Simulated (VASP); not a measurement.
# CsBr: band edges against strain on one scale

CsBr, interface, 16 atoms in the cell. PBE, strained superlattice; PAW potentials Cs_sv, Br (PBE set).

Units of each material: 4; Strain of each half: 0.01.

## Input

INCAR.step1:
```
PREC     = Accurate       # precision mode
ENCUT    = 330            # plane-wave cutoff, eV
EDIFF    = 1E-7           # SCF threshold, eV
ISMEAR   = 0              # smearing method
SIGMA    = 0.05           # smearing width, eV
ALGO     = Normal         # electronic algorithm
LREAL    = False          # projectors in reciprocal space
LASPH    = True           # aspherical terms in the spheres
NELM     = 100            # most SCF steps
LWAVE    = False          # write WAVECAR
LCHARG   = False          # write CHGCAR
IBRION   = 2              # ionic algorithm
NSW      = 30             # ionic steps
ISIF     = 3              # what is computed and relaxed
EDIFFG   = -0.005         # ionic threshold
KPAR     = 4             
```

INCAR.step2, as INCAR.step1 but for:
```
- ENCUT = 330
- EDIFF = 1E-7
- IBRION = 2
- NSW = 30
- ISIF = 3
- EDIFFG = -0.005
+ ENCUT = 280
+ EDIFF = 1E-6
+ LVHAR = True
```

INCAR.step4, as INCAR.step2 but for:
```
+ NCORE = 2
```

KPOINTS.step1:
```
k-points
0
Gamma
  5 5 5
```

KPOINTS.step2:
```
k-points
0
Gamma
  6 6 6
```

KPOINTS.step4:
```
k-points
0
Gamma
  6 6 1
```

POSCAR.step1:
```
CsBr
1.0
    4.3256222200      0.0000000000      0.0000000000
    0.0000000000      4.3256222200      0.0000000000
    0.0000000000      0.0000000000      4.3256222200
Cs Br
1 1
Direct
    0.0000000000      0.0000000000      0.0000000000
    0.5000000000      0.5000000000      0.5000000000
```

POSCAR.step2:
```
CsBr
1.0
    4.3899456458      0.0000000000      0.0000000000
    0.0000000000      4.3899456458      0.0000000000
    0.0000000000      0.0000000000      4.3460461893
Cs Br
1 1
Direct
    0.0000000000      0.0000000000      0.0000000000
    0.5000000000      0.5000000000      0.5000000000
```

POSCAR.step3:
```
CsBr
1.0
    4.3899456458      0.0000000000      0.0000000000
    0.0000000000      4.3899456458      0.0000000000
    0.0000000000      0.0000000000      4.4338451022
Cs Br
1 1
Direct
    0.0000000000      0.0000000000      0.0000000000
    0.5000000000      0.5000000000      0.5000000000
```

POSCAR.step4:
```
CsBr
1.0
    4.3899456458      0.0000000000      0.0000000000
    0.0000000000      4.3899456458      0.0000000000
    0.0000000000      0.0000000000     35.1195651660
Cs Br
8 8
Direct
    0.0000000000      0.0000000000      0.0000000000
    0.0000000000      0.0000000000      0.1237500000
    0.0000000000      0.0000000000      0.2475000000
    0.0000000000      0.0000000000      0.3712500000
    0.0000000000      0.0000000000      0.4950000000
    0.0000000000      0.0000000000      0.6212500000
    0.0000000000      0.0000000000      0.7475000000
    0.0000000000      0.0000000000      0.8737500000
    0.5000000000      0.5000000000      0.0618750000
    0.5000000000      0.5000000000      0.1856250000
    0.5000000000      0.5000000000      0.3093750000
    0.5000000000      0.5000000000      0.4331250000
    0.5000000000      0.5000000000      0.5581250000
    0.5000000000      0.5000000000      0.6843750000
    0.5000000000      0.5000000000      0.8106250000
    0.5000000000      0.5000000000      0.9368750000
```

Commands (each step's output is kept before the next begins):
```
cat potpaw_PBE.64/Cs_sv/POTCAR potpaw_PBE.64/Br/POTCAR > POTCAR
cp INCAR.step1 INCAR
cp KPOINTS.step1 KPOINTS
cp POSCAR.step1 POSCAR
mpirun -np 8 vasp_std > vasp.out
rm WAVECAR CHG
cp INCAR.step2 INCAR
cp KPOINTS.step2 KPOINTS
cp POSCAR.step2 POSCAR
mpirun -np 8 vasp_std > vasp.out
rm WAVECAR CHG
cp POSCAR.step3 POSCAR
mpirun -np 8 vasp_std > vasp.out
rm WAVECAR CHG
cp INCAR.step4 INCAR
cp KPOINTS.step4 KPOINTS
cp POSCAR.step4 POSCAR
mpirun -np 8 vasp_std > vasp.out
```

## Result

- Valence top per relative strain along the stack (eV): 2.90
- Conduction bottom per relative strain (eV): -0.10
- Valence top by core potentials (eV): 2.90

Limits: the edges are the highest filled and the lowest empty level on the mesh run, without spin-orbit coupling; the atoms keep their relative places in the strained layers; where strain splits an edge, another branch can lead in the pressed half than in the stretched one.

VASP 6.6.1 took 30 s on 8 cores (Intel Xeon 6975P-C (Granite Rapids)), a shared host.
